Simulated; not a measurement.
## CdO (4H polytype): the band gap by level of theory

All numbers come from an electronic-structure code. No magnetic order. The prototype was imposed, so other structures may be more stable.

The cell is CdO built on the 4H polytype prototype; cell and atoms were relaxed with r2SCAN. Space group P6_3mc (No. 186), hexagonal; conventional cell a = 3.608 Å, c = 11.569 Å, 16.30 Å³ an atom. Cd is surrounded by 4 O at 2.19–2.21 Å; Cd is surrounded by 4 O at 2.19–2.20 Å; O is surrounded by 4 Cd at 2.19–2.21 Å; O is surrounded by 4 Cd at 2.19–2.20 Å.

```
CELL_PARAMETERS angstrom
3.60809 0.00000 0.00000
-1.80405 3.12470 0.00000
0.00000 0.00000 11.56938
ATOMIC_POSITIONS crystal
Cd 0.00000 0.00000 0.99836
Cd 0.33333 0.66667 0.24863
Cd 0.00000 0.00000 0.49836
Cd 0.66667 0.33333 0.74863
O 0.00000 0.00000 0.18926
O 0.33333 0.66667 0.43875
O 0.00000 0.00000 0.68926
O 0.66667 0.33333 0.93875
```

Relaxed lattice by functional, symmetry kept:
```json
{"functional": "PBE", "k mesh": "12×12×2", "a (Å)": "3.645", "c (Å)": "11.760", "volume (Å³/atom)": "16.91"}
{"functional": "r2SCAN", "k mesh": "12×12×2", "a (Å)": "3.608", "c (Å)": "11.569", "volume (Å³/atom)": "16.30"}
```

Gaps on the r2SCAN cell, each the least over its mesh and the special points:

| level | k mesh | gap (eV) | kind | edges | least direct gap (eV) |
| --- | --- | --- | --- | --- | --- |
| PBE | 12×12×2 | 0 | – | – | – |
| PBE+SOC | 12×12×2 | 0.04 | indirect | Γ–A (0.10) → Γ | 0.04 |
| r2SCAN | 12×12×2 | 0.10 | direct | Γ | 0.10 |
| HSE06 | 6×6×2 | 1.04 | direct | Γ | 1.04 |

All runs use a smearing of 0.02 eV.
Wave cutoffs: 420 eV, 500 eV (r2SCAN).
Points off the special ones are mesh points or PBE's searched band edges, reused at the other levels. Gaps under 0.1 eV (PBE+SOC) can't be told from a closed one: the bands may be in normal order or already inverted, which a gap's size doesn't show.

With HSE06 the gap is 1.04 eV and direct, at Γ. PBE+SOC gives an indirect gap of 0.037 eV, from Γ–A (0.10 of the way from Γ) to Γ; the least direct gap is 0.041 eV at Γ–A (0.10 of the way from Γ). (With 0.02 eV of smearing so small a gap leaves both edges partly filled, and it could close between the points sampled.) Least and direct gap differ so little that the kind isn't settled.

Direct and least gap lie within 0.04 eV at some levels, so the kind of gap isn't settled.

Only the levels marked +SOC include spin-orbit coupling.

The meshes of the hybrids are coarse, so their gaps aren't converged to the digits shown.

Run times: 6 timed runs behind this (inputs of 8 atoms) took 20 s to 2.4 min of wall time each (median 56 s), on 2 threads of AMD EPYC 7R13 (Zen 3), plus one NVIDIA H100 GPU for 2 of the runs. For example: PBE band structure, 20 s on 2 threads; r2SCAN single point, 21 s on 2 threads; PBE relaxation, 73 s on 2 threads; r2SCAN relaxation, 78 s on 2 threads; HSE06 single point, 2.4 min on one NVIDIA H100 GPU, with 2 threads. Each time covers all that its run computed. The hosts were shared, so the times are rough. The program was a development build.
